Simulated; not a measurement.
# KAlH4 — ³⁹K NMR of the central transition

Cell: an entry of the Crystallography Open Database (COD; perhaps a calculated or model structure) whose atoms were relaxed with PBE, the cell held.

Space group Pnma (No. 62); a = 9.0090, b = 5.7670, c = 7.3990 Å.

| site | Wyckoff | site symmetry | x | y | z |
| --- | --- | --- | --- | --- | --- |
| K | 4c | .m. | 0.1784 | 0.2500 | 0.1611 |
| Al | 4c | .m. | 0.5658 | 0.2500 | 0.8203 |
| H9 | 8d | 1 | 0.4203 | 0.9793 | 0.3099 |
| H17 | 4c | .m. | 0.7038 | 0.2500 | 0.9633 |
| H21 | 4c | .m. | 0.4043 | 0.2500 | 0.9201 |

One atom of each set is listed.

Computed with an electronic-structure code: DFT, r2SCAN, plane waves and PAW, scalar-relativistic, 500 eV cutoff, Γ-centred 3×5×4 k-points, Fermi–Dirac smearing 0.02 eV.

³⁹K has I = 3/2 and Q = 60.30 mb (Pyykkö 2018); at 18.8 T its Larmor frequency is ν₀ = 37.4 MHz. Only the quadrupole interaction is simulated: positions count from each site's isotropic chemical shift, and J coupling is left out, as are shift anisotropy and dipolar coupling, which fast spinning averages.

Simulated pattern of one K site (fast magic-angle spinning, Gaussian broadening 0.04 kHz):

| offset (kHz) | height |
| --- | --- |
| -1.611 | 0 |
| -1.568 | 0 |
| -1.524 | 4 |
| -1.481 | 8 |
| -1.437 | 8 |
| -1.393 | 12 |
| -1.350 | 18 |
| -1.306 | 19 |
| -1.263 | 20 |
| -1.219 | 21 |
| -1.175 | 22 |
| -1.132 | 23 |
| -1.088 | 24 |
| -1.044 | 25 |
| -1.001 | 27 |
| -0.957 | 29 |
| -0.914 | 32 |
| -0.870 | 39 |
| -0.826 | 77 |
| -0.783 | 100 |
| -0.739 | 81 |
| -0.696 | 77 |
| -0.652 | 86 |
| -0.608 | 82 |
| -0.565 | 64 |
| -0.521 | 55 |
| -0.477 | 49 |
| -0.434 | 45 |
| -0.390 | 42 |
| -0.347 | 39 |
| -0.303 | 37 |
| -0.259 | 35 |
| -0.216 | 33 |
| -0.172 | 32 |
| -0.129 | 31 |
| -0.085 | 29 |
| -0.041 | 27 |
| 0.002 | 8 |
| 0.046 | 0 |
| 0.089 | 0 |

(1) Which |C_Q| and η does the pattern imply?

## Answers

(1) The pattern spans 1.51 kHz before broadening and its centre of gravity is at -0.667 kHz, which fixes P_Q; the places of the horns and steps fix η. That gives P_Q = 0.999 MHz, |C_Q| = 0.909 MHz and η = 0.79. The sign of C_Q can't be read from the pattern.

Timing: the run behind this (24 atoms in its input) took 83 s of wall time on one thread of Arm Neoverse V1. Launch command: `dft run input.yaml --threads 1 --pin off --max-ram 2560MiB --backend cpu --events-out ev --progress --plain --runs-dir out`. The host was shared, so the time is rough. The program was a development build.
